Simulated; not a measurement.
Trial structure of ZrF₃, not yet relaxed:

The sheet is periodic along a and b; c holds vacuum.

```
Zr F
1.0
     5.00157    0.00000    0.00000
    -2.50079    4.33149    0.00000
     0.00000    0.00000   14.00000
Zr F
1 3
Direct
  0.00000 0.00000 0.50000
  0.00000 0.50000 0.50000
  0.50000 0.00000 0.50000
  0.50000 0.50000 0.50000
```

Theory: DFT PBE, scalar-relativistic, plane waves, PAW. Plane waves to 420 eV, a k mesh through Γ of 6×6×1 on the computed 4-atom cell and Gaussian smearing (0.10 eV); no spin polarisation.

The zero of energy is the elements' standard structures at the same level (F₂ as a molecule); no fitted shifts are applied.

Task: How far from equilibrium is it?

Result: The largest force is 0.00 eV/Å (symmetry fixes the atoms), and the energy is −1.93 eV/atom against the elements. The shortest distance is 2.50 Å.

Task: How much does it gain on relaxing, and where does it end?

Result: Relaxing gains about 0.55 eV/atom in 14 ionic steps and ends at −2.479 eV/atom on the finer mesh. The symmetry stays p6/mmm (No. 80). The area per atom shrinks by 21.3 %, from 5.4 to 4.3 Å². The shortest distance goes from 2.50 Å (Zr–F and F–F) to 2.22 Å (Zr–F and F–F). In-plane cell: a = 4.438 Å, b = 4.438 Å, γ = 120.0°, thickness 0.00 Å between the outermost nuclei. Zr at height 0.00 Å has 6 F at 2.22 Å; F at height 0.00 Å has 4 F at 2.22 Å and 2 Zr at 2.22 Å.

The last run used collinear spin, a 12×12×1 mesh for its 4-atom cell and Gaussian smearing of 0.10 eV. The magnetic state reached may not be the lowest. The relaxation can't lower the symmetry of the start. Symmetry constrained the relaxation, so the result can be a saddle point.

Wall-clock times with 4 atoms in the input, where recorded: PBE single point (2 runs), 4.7 to 12 s each; PBE cell relaxation (2 runs), 39 s to 2.3 min each. They ran on one thread of Arm Neoverse V2. Launch command: `dft run input.yaml --threads 1 --pin off --max-ram 2048MiB --backend cpu --events-out ev --progress --plain --runs-dir out`. Each time covers all that its run computed. The hosts were shared, and the program was a development build.
